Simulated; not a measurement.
The calculation used DFT PBE, scalar-relativistic, plane waves, PAW. All cells share a 420 eV cutoff and Γ-centred k meshes spaced at most about 0.3 Å⁻¹ (about 0.25 or finer for metals, 2π included). No spin polarisation in the final relaxations.

Temperature and zero-point effects are left out.

Compare these two cells of Sc3Cu, each relaxed at this level.

A. Space group P-6m2 (No. 187), hexagonal, a = 3.331 Å, c = 9.125 Å. Around Sc on a site of symmetry 3m lie 3 Cu at 2.74 Å and 9 Sc at 3.25–3.33 Å; around Sc on a site of symmetry -6m2 lie 12 Sc at 3.25–3.33 Å; Cu has 6 Sc at 2.74 Å and 6 Cu at 3.33 Å.

B. Space group Pm-3m (No. 221), cubic, a = 4.345 Å. Around Sc lie 4 Cu at 3.07 Å and 8 Sc at 3.07 Å; around Cu lie 12 Sc at 3.07 Å.

**Question.** Which is lower in energy, and by how much?

**Answer.** A is lower, by 25 meV/atom. A has Sc and Cu ordered on dhcp sites, space group P-6m2 (No. 187), 21.9 Å³/atom and no gap on its mesh; B has the Cu3Au (L1_2) type, space group Pm-3m (No. 221), 20.5 Å³/atom and no gap. Counting all near atoms (those within 1.25 times the shortest distance at each site; a plus sign parts nearer from farther groups; a slash parts the counts of unlike sites), A has Sc 12/3+9, Cu 6+6 and B has Sc 12, Cu 12. The lower one is the more open, so pressure narrows the difference. Both come from invented guesses.

A magnetic state wasn't ruled out in cells without spin, among them Pm-3m. Cells relaxed within their symmetry can be saddle points.

Timing: of two of the runs behind this (PBE cell relaxation; inputs of 4 atoms), the shorter took 47 s of wall time and the longer 2.6 min, on one thread of Intel Xeon at 2.7 GHz. Launch command: `dft run input.yaml --threads 1 --pin off --max-ram 2560MiB --backend cpu --events-out ev --progress --plain --runs-dir out`. The hosts were shared, and the program was a development build.
